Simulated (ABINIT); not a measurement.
Crystal: TiSe.

```
Ti Se
1.0
     3.20359    0.00000    0.00000
     0.00000    3.20359    0.00000
     0.00000    0.00000    3.20359
Ti Se
1 1
Cartesian
  0.0000 0.0000 0.0000
  1.6018 1.6018 1.6018
```

The cell was built by a generator and needn't be a form met in nature.

Base run:

| Property | Result |
| --- | --- |
| Program | ABINIT 10.8.3 (patched build) |
| Functional | PBEsol |
| Potentials or basis | unnamed-code PAW PBE default generated set, frozen core |
| Cutoff | 381 eV |
| k mesh | 6 × 6 × 6 |
| Occupations | fermi-dirac, width 0.05 eV |
| Spin | no spin polarisation |

Its results: band gap on the k mesh none (metal or under the smearing width); pressure -5.3 GPa.

Problem. The run is repeated on the same cell with these changes: functional from PBEsol to LDA; potentials or basis from unnamed-code PAW PBE default generated set, frozen core to PseudoDojo NC SR LDA v0.4 stringent; cutoff from 381 eV to 1306 eV; valence electrons from 28 to 36. What comes out?

Solution. Band gap on the k mesh none (metal or under the smearing width); pressure -10.3 GPa.

Caveats: the PAW data sets were made with another functional, which shifts forces and pressure a little (some runs).

Not every run made on this cell is shown here.

Wall times with 2 atoms in the input: LDA single point, 50 s; PBEsol single point, 52 s. They ran on one thread of Arm Neoverse V1. Launch command: `abinit run.abi > log 2>&1`. The times give a sense of scale, and aren't a controlled comparison. The hosts were shared with other jobs, which can slow a run.
